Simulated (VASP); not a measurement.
CsBr:

```xyz
2
Lattice="0.0000 3.5408 3.5408 3.5408 0.0000 3.5408 3.5408 3.5408 0.0000" Properties=species:S:1:pos:R:3 pbc="T T T"
Cs    0.0000    0.0000    0.0000
Br    3.5408    3.5408    3.5408
```

The cell was built by a generator and needn't be a form met in nature.

- Program: VASP 6.6.1
- Task: relaxation of cell and atoms
- Functional: PBE
- Potentials or basis: VASP PAW PBE potentials, release 64 (Cs_sv, Br)
- Cutoff: 600 eV
- k mesh: 5 × 5 × 5
- Occupations: methfessel-paxton, width 0.005 eV
- Spin: no spin polarisation

At the start: pressure 1.9 GPa; volume 44.39 Å³/atom.

How do energy, volume and symmetry change on relaxing?

Over 5 steps the energy falls by 31.9 meV/atom and the volume is 50.51 Å³/atom (+13.8 %); space group Fm-3m (No. 225, to 0.05 Å).

The path:
| step | energy change (eV) | largest force (eV/Å) | pressure (GPa) | volume (Å³) |
| --- | --- | --- | --- | --- |
| 1 | 0.0000 | 0.0000 | 1.89 | 88.78 |
| 2 | -0.0531 | 0.0000 | 0.67 | 95.70 |
| 3 | -0.0559 | 0.0000 | -0.44 | 106.35 |
| 4 | -0.0636 | 0.0000 | -0.07 | 101.75 |
| 5 | -0.0637 | 0.0000 | 0.02 | 101.02 |

Final structure:
```yaml
crystal:
  lattice:
    - [0.00000, 3.69655, 3.69655]
    - [3.69655, 0.00000, 3.69655]
    - [3.69655, 3.69655, 0.00000]
  atoms:
    - { symbol: Cs, position: [0.00000, 0.00000, 0.00000] }
    - { symbol: Br, position: [0.50000, 0.50000, 0.50000] }
```

Run time: the PBE cell relaxation behind this (2 atoms in its input) took 37 s on one MPI rank of AMD EPYC 9R45 (Zen 5). The command was `mpirun -np 1 vasp_std > vasp.out`. The host was shared, so the time is rough.
